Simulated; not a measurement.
SnCl₂ built on the CdI2 prototype at its r2SCAN+rVV10 geometry, run at 4 levels of theory. Non-magnetic throughout. Whether this structure exists isn't addressed.

The LDA input:
```yaml
crystal:
  lattice:
    - [4.2302749328, 0.0, 0.0]
    - [-2.1151374664, 3.6635255568, 0.0]
    - [0.0, 0.0, 5.7342713392]
  atoms:
    - { symbol: Sn, position: [0.0, 0.0, 0.0] }
    - { symbol: Cl, position: [0.3333333333, 0.6666666667, 0.2595520195] }
    - { symbol: Cl, position: [0.6666666667, 0.3333333333, 0.7404479805] }
kpoints:
  mp_grid: { grid: [12, 12, 4] }
  band_path:
    path:
      - [0.0, 0.0, 0.0]
      - [0.5, 0.0, 0.0]
      - [0.3333333333, 0.3333333333, 0.0]
      - [0.0, 0.0, 0.5]
      - [0.5, 0.0, 0.5]
      - [0.3333333333, 0.3333333333, 0.5]
    npoints: 1
hamiltonian:
  xc: lda
scf:
  occupations: { method: fixed }
  n_extra_bands: 4
output:
  forces: true
  stress: true
  eigenvalues: true
```

Main results, then, where recorded, the levels near the gap in eV from the Fermi energy (columns number the bands from 0), one row a point of the path (Γ, M, K, A, L, H):
```
Crystal: 3 atoms, lattice volume = 88.868 Å³
Symmetry: 12 space group operations
Space group: P-3m1 (ITA 164)
```
```
Basis set: ecut = 420 eV, 1717 PW (Γ)
Bands: 18, of which v1, the nominal top of the filled ones, is band 14 counted from 1 (13 counted from 0)
k-points: 69 of 576
Free energy (F): -7970.347618 eV
Fermi energy:    3.380714 eV
--- Forces (eV/Å), atoms counted from 1 ---
  atom   1  Sn      0.00000      0.00000      0.00000
  atom   2  Cl      0.00000      0.00000    -0.18342
  atom   3  Cl      0.00000      0.00000      0.18342
--- Stress (GPa, compression-positive) ---
       -2.004910       0.000000       0.000000
        0.000000      -2.004910       0.000000
        0.000000       0.000000      -1.580468
  P = ⅓ Tr σ = -1.8634 GPa (-18.634 kbar)
```
```tsv
band_9	band_10	band_11	band_12	band_13	band_14	band_15	band_16
-2.313	-2.269	-2.269	-1.535	-1.502	2.145	3.858	3.858
-3.277	-3.032	-2.179	-1.954	-0.456	2.893	4.386	4.830
-3.461	-2.998	-2.441	-2.441	-0.442	4.390	4.390	4.487
-2.405	-2.405	-2.140	-2.140	-0.462	1.846	3.651	3.651
-3.033	-2.416	-2.308	-2.104	-0.573	3.016	4.528	4.681
-3.943	-3.456	-1.717	-1.717	0.000	3.888	3.888	4.246
```

LDA gives an indirect gap of 1.85 eV, from H to A; the least direct gap is 2.31 eV at A.

Q: Another run on the same cell gave
```
Basis set: ecut = 420 eV, 1717 PW (Γ)
Bands: 36, of which v1, the nominal top of the filled ones, is band 28 counted from 1 (27 counted from 0)
k-points: 69 of 576
Free energy (F): -8188.240220 eV
Fermi energy:    3.703145 eV
--- Forces (eV/Å), atoms counted from 1 ---
  atom   1  Sn      0.00000      0.00000      0.00000
  atom   2  Cl      0.00000      0.00000      0.03896
  atom   3  Cl      0.00000      0.00000    -0.03896
--- Stress (GPa, compression-positive) ---
        1.721646       0.000000       0.000000
        0.000000       1.721646       0.000000
        0.000000       0.000000       1.675897
  P = ⅓ Tr σ = 1.7064 GPa (17.064 kbar)
```
```tsv
band_18	band_19	band_20	band_21	band_22	band_23	band_24	band_25	band_26	band_27	band_28	band_29	band_30	band_31	band_32	band_33
-2.391	-2.391	-2.337	-2.337	-2.270	-2.270	-1.570	-1.570	-1.463	-1.463	2.274	2.274	3.795	3.795	4.184	4.184
-3.315	-3.315	-3.041	-3.041	-2.225	-2.225	-2.017	-2.017	-0.430	-0.430	3.017	3.017	4.459	4.459	4.977	4.977
-3.462	-3.462	-3.025	-3.025	-2.484	-2.484	-2.469	-2.469	-0.414	-0.414	4.208	4.208	4.628	4.628	4.717	4.717
-2.464	-2.464	-2.406	-2.406	-2.245	-2.245	-2.170	-2.170	-0.460	-0.460	1.998	1.998	3.596	3.596	3.980	3.980
-3.073	-3.073	-2.450	-2.450	-2.369	-2.369	-2.135	-2.135	-0.551	-0.551	3.131	3.131	4.541	4.541	4.887	4.887
-3.926	-3.926	-3.459	-3.459	-1.805	-1.805	-1.773	-1.773	0.000	0.000	3.781	3.781	4.163	4.163	4.436	4.436
```
Which level of theory gave it?

A: It is PBE+SOC, with spin-orbit coupling since the bands come doubled, on 12×12×4; the blocks that differ from the first input, but for the band path:
```yaml
hamiltonian:
  xc: pbe
scf:
  occupations: { method: fixed }
  n_extra_bands: 8
magnetization:
  noncollinear: true
  spin_orbit: true
```
The PBE+SOC gap is indirect, 2.00 eV (H to A), below the direct gap of 2.46 eV at A. The mean pressure at these positions is +1.71 GPa, compression counted positive.

r2SCAN. Against the first input these blocks differ (the band path and keys that only write files left aside):
```yaml
hamiltonian:
  xc: r2scan
```

```
Basis set: ecut = 500 eV, 2223 PW (Γ)
Bands: 18, of which v1, the nominal top of the filled ones, is band 14 counted from 1 (13 counted from 0)
k-points: 69 of 576
Free energy (F): -8208.844372 eV
Fermi energy:    3.512736 eV
--- Forces (eV/Å), atoms counted from 1 ---
  atom   1  Sn      0.00000      0.00000      0.00000
  atom   2  Cl      0.00000      0.00000    -0.01643
  atom   3  Cl      0.00000      0.00000      0.01643
--- Stress (GPa, compression-positive) ---
        0.726697       0.000000       0.000000
        0.000000       0.726697       0.000000
        0.000000       0.000000       0.670438
  P = ⅓ Tr σ = 0.7079 GPa (7.079 kbar)
```
```tsv
band_9	band_10	band_11	band_12	band_13	band_14	band_15	band_16
-2.593	-2.538	-2.538	-1.766	-1.485	2.576	4.279	4.279
-3.525	-3.267	-2.418	-2.235	-0.444	3.363	4.830	5.278
-3.677	-3.236	-2.690	-2.690	-0.417	4.853	4.853	4.907
-2.677	-2.677	-2.422	-2.422	-0.490	2.295	4.074	4.074
-3.280	-2.643	-2.581	-2.333	-0.569	3.445	4.978	5.125
-4.161	-3.680	-1.990	-1.990	0.000	4.375	4.375	4.656
```

With r2SCAN the valence top lies at H and the conduction bottom at A, 2.29 eV higher; the smallest vertical gap, at A, is 2.79 eV. The mean pressure is +0.71 GPa (compression positive), so r2SCAN would enlarge the cell's volume.

HSE06. Against the first input these blocks differ (the band path and keys that only write files left aside):
```yaml
kpoints:
  mp_grid: { grid: [6, 6, 4] }
hamiltonian:
  xc: hse06
```

```
Basis set: ecut = 420 eV, 1717 PW (Γ)
Bands: 18, of which v1, the nominal top of the filled ones, is band 14 counted from 1 (13 counted from 0)
k-points: 24 of 144
Exchange kernel: α = 0.2500, screened, ω = 0.2079 Å⁻¹, Wigner–Seitz truncation, v(0) = 1046.7686 eV·Å³, q-mesh 6×6×4
hybrid outer 1: dexx = +6.295e-3 eV, tail = 4.56e-5 eV
hybrid outer 2: dexx = +3.180e-7 eV, tail = 1.19e-8 eV, Δε = 3.19e-3 eV, ΔF = 1.28e-3 eV/Å
Free energy (F): -8191.369136 eV
Fermi energy:    3.164236 eV
--- Forces (eV/Å), atoms counted from 1 ---
  atom   1  Sn      0.00000      0.00000      0.00000
  atom   2  Cl      0.00000      0.00000    -0.08067
  atom   3  Cl      0.00000      0.00000      0.08067
--- Stress (GPa, compression-positive) ---
        1.124892       0.000000       0.000000
        0.000000       1.124892       0.000000
        0.000000       0.000000       0.952262
  P = ⅓ Tr σ = 1.0673 GPa (10.673 kbar)
```
```tsv
band_9	band_10	band_11	band_12	band_13	band_14	band_15	band_16
-2.786	-2.716	-2.716	-1.933	-1.546	3.150	4.892	4.892
-3.763	-3.508	-2.618	-2.405	-0.462	3.917	5.442	5.922
-3.928	-3.440	-2.903	-2.903	-0.432	5.444	5.444	5.566
-2.866	-2.866	-2.606	-2.606	-0.520	2.852	4.677	4.677
-3.500	-2.842	-2.770	-2.524	-0.596	4.014	5.610	5.751
-4.449	-3.905	-2.163	-2.163	0.000	4.938	4.938	5.312
```

The HSE06 gap is indirect, 2.85 eV (H to A), below the direct gap of 3.37 eV at A. With the atoms held, the mean pressure is +1.1 GPa (compression positive). The stress of a hybrid is loosely converged here.

Small level splittings and stresses of the hybrids carry the error of their coarser meshes.

Totals of different functionals, or with and without spin-orbit coupling, can't be compared.

Only the levels marked +SOC include spin-orbit coupling.

Cost: 7 timed runs behind this (inputs of 3 atoms) took 3.6 to 93 s of wall time each (median 24 s), on 2 threads of Arm Neoverse V1. Of these: LDA single point, 3.6 s; PBE band structure, 4.8 s; r2SCAN single point, 9.8 s; r2SCAN+rVV10 relaxation, 25 s; HSE06 single point, 93 s. Launch command: `dft run input.yaml --threads 2 --pin off --max-ram 2211MiB --backend cpu --events-out ev --progress --plain --runs-dir out`. This isn't a like-for-like benchmark. The hosts were shared with other jobs. The program was a development build.
